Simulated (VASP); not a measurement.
# Settings for Si: relaxation of the atoms

Si, P1 (no. 1), 8 atoms in the cell. PBE, relaxation of the atoms; PAW potentials Si (PBE set). VASP 6.6.1.

Wanted: energy within 1 meV/atom; two shortest distances of each atom within 0.01 Å.

POSCAR:
```
Si
1.0
    3.8313174600      0.0000000000      0.0000000000
   -1.9156587300      3.3180182500      0.0000000000
    0.0000000000      0.0000000000     12.6652440000
Si
8
Direct
    0.6826670000      0.3420060000      0.4689840000
    0.6537270000      0.3437540000      0.9696180000
    0.3308640000      0.6703170000      0.2191710000
    0.3401220000      0.6587770000      0.7201670000
    0.6528220000      0.3214480000      0.2775490000
    0.6790840000      0.3256800000      0.7785860000
    0.3176820000      0.6528130000      0.0302310000
    0.3430330000      0.6852040000      0.5356930000
```

The series start from Force threshold EDIFFG (eV/Å): -0.02; Electronic threshold EDIFF (eV): 1e-6; Relaxation method: conjugate gradient, POTIM 0.5; Mixing and least electronic steps: default. Each series keeps the choices made before it, and each single choice may use up half of a tolerance.

## Force threshold EDIFFG (eV/Å)

| Force threshold EDIFFG (eV/Å) | Energy less reference (meV/atom) | Two shortest distances of each atom, largest deviation (Å) | Time (s) |
|---|---|---|---|
| -0.1 | 0.8 | 0.003 | 10 |
| -0.05 | 0.4 | 0.004 | 15 |
| -0.03 | 0.0 | 0.001 | 18 |
| -0.02 | 0.0 | 0.001 | 22 |
| -0.01 | 0.0 | 0.000 | 21 |
| -0.005 | 0.0 | 0.000 | 22 |
| -0.002 (reference) | 0.0 | 0.000 | 28 |

Chosen: -0.05, the loosest value from which every tighter one stays within half of the tolerance.

## Electronic threshold EDIFF (eV)

| Electronic threshold EDIFF (eV) | Energy less reference (meV/atom) | Two shortest distances of each atom, largest deviation (Å) | SCF iterations |
|---|---|---|---|
| 0.001 | 0.4 | 0.002 | 30 |
| 0.0001 | 0.0 | 0.001 | 50 |
| 1e-5 | 0.0 | 0.000 | 62 |
| 1e-6 | 0.4 | 0.002 | 62 |
| 1e-7 (reference) | 0.0 | 0.000 | 94 |

Chosen: 0.001.

## Relaxation method

| Relaxation method | Energy less reference (meV/atom) | Two shortest distances of each atom, largest deviation (Å) | SCF iterations |
|---|---|---|---|
| conjugate gradient, POTIM 0.5 | 0.0 | 0.000 | 30 |
| conjugate gradient, POTIM 0.2 | 0.0 | 0.001 | 32 |
| conjugate gradient, POTIM 1.0 | -0.3 | 0.001 | 42 |
| quasi-Newton, POTIM 0.5 | 0.3 | 0.001 | 21 |
| quasi-Newton, POTIM 0.3, 10 steps kept | 0.2 | 0.001 | 22 |
| quasi-Newton, POTIM 0.5, at least 5 electronic steps | 0.3 | 0.001 | 30 |
| damped dynamics, POTIM 0.2, SMASS 0.4 | -0.3 | 0.002 | 47 |
| damped dynamics, POTIM 0.4, SMASS 0.8 | -0.1 | 0.002 | 33 |
| velocity quench, POTIM 0.1 | 0.2 | 0.002 | 24 |

Chosen: quasi-Newton, POTIM 0.5; it ran faster than the first row here, though the host's load varied.

## Mixing and least electronic steps

| Mixing and least electronic steps | Energy less reference (meV/atom) | Two shortest distances of each atom, largest deviation (Å) | SCF iterations | Time (s) |
|---|---|---|---|---|
| default | 0.0 | 0.000 | 21 | 5.5 |
| MAXMIX 40 | 0.0 | 0.000 | 21 | 5.6 |
| NELMIN 4 | 0.0 | 0.000 | 26 | 6.3 |
| NELMIN 4, MAXMIX 40 | 0.0 | 0.000 | 26 | 6.4 |
| ALGO Fast | 0.0 | 0.000 | 21 | 5.3 |

Chosen: default; no other choice that stays within half of the tolerance saves 30 % of the time.

## All choices together

| Input | Energy less reference (meV/atom) | Two shortest distances of each atom, largest deviation (Å) |
|---|---|---|
| program defaults (naive) | 0.0 | 0.001 |
| chosen settings | 0.7 | 0.003 |
| reference settings throughout | 0.0 | 0.000 |

The tolerance is met.

## The input

INCAR:
```
SYSTEM = Si
ALGO     = Normal         ! electronic algorithm
EDIFF    = 0.001          ! SCF threshold, eV
EDIFFG   = -0.05          ! ionic threshold
ENCUT    = 300            ! plane-wave cutoff, eV
IBRION   = 1              ! ionic algorithm
ISIF     = 2              ! what is computed and relaxed
ISMEAR   = 0              ! smearing method
KPAR     = 4            
LASPH    = .True.         ! aspherical terms in the spheres
LCHARG   = .False.        ! write CHGCAR
LREAL    = .False.        ! projectors in reciprocal space
LWAVE    = .False.        ! write WAVECAR
NELM     = 100            ! most SCF steps
NSW      = 150            ! ionic steps
POTIM    = 0.5            ! step
PREC     = Normal         ! precision mode
SIGMA    = 0.05           ! smearing width, eV
```

KPOINTS:
```
k-points
0
Gamma
  5 5 2
```

Commands:
```
cat potpaw_PBE.64/Si/POTCAR > POTCAR
mpirun -np 4 vasp_std > vasp.out
```

The naive input happens to agree within the tolerance here, in 16 s.

Limits: the start was distorted on purpose (atoms moved at random), so the space group given is the start's and not the crystal's.

The chosen input took VASP 6.6.1 5.5 s on 4 cores (Intel Xeon 6975P-C (Granite Rapids)), a shared host.

## An input that fails: ionic step far too long

It stopped.

Changes against the starting input:
```
- NELM = 100
- IBRION = 2
- NSW = 150
- POTIM = 0.5
+ NELM = 60
+ IBRION = 3
+ NSW = 30
+ POTIM = 5.0
+ SMASS = 0.4
```
